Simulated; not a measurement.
Antifluorite Na2Se, relaxed with r2SCAN: it is cubic, Fm-3m (No. 225); a = 6.782 Å in the conventional setting, 26.00 Å³ an atom. Se has 8 Na at 2.94 Å; Na has 4 Se at 2.94 Å. One-shot G0W0@PBE in a PAW code on a 4×4×4 mesh (contour deformation, no spin-orbit coupling), from a PBE gap of 2.091 eV over the mesh points (the G0W0 gap is direct on the mesh); the number N of bands summed and the screening cutoff rise together. (Simulation; spin polarisation is off.)

| N | cutoff (eV) | 1000/N | G0W0 gap (eV) |
| --- | --- | --- | --- |
| 143 | 80 | 6.993 | 3.475 |
| 310 | 140 | 3.226 | 3.598 |

**Question.** Lay a straight line in 1000/N through these rows.

**Answer.** The slope is -0.0327 eV per unit of 1000/N and the intercept 3.703 eV.

**Question.** Predict the gap at N = 555 (210 eV).

**Answer.** 3.703 + (-0.0327) × 1.802 = 3.644 eV; the run gives 3.648 eV, +0.004 eV from the line.

**Question.** With that run's result added, what limit do the last two rows suggest?

**Answer.** Their slope is (3.648 − 3.598)/(1.802 − 3.226) = -0.0351, which meets 1/N = 0 at 3.71 eV, against 3.703 eV from the first line. The two lines nearly agree; the k mesh isn't extrapolated.

Spin-orbit coupling is left out.

Run times: 3 timed runs behind this (inputs of 3 atoms) took 5.2 s to 1.7 min of wall time each, on 2 threads of AMD EPYC 9R45 (Zen 5). Launch command: `dft run input.yaml --threads 2 --pin off --max-ram 3686MiB --backend cpu --events-out ev --progress --plain --runs-dir out`. The hosts were shared, and the program was a development build.
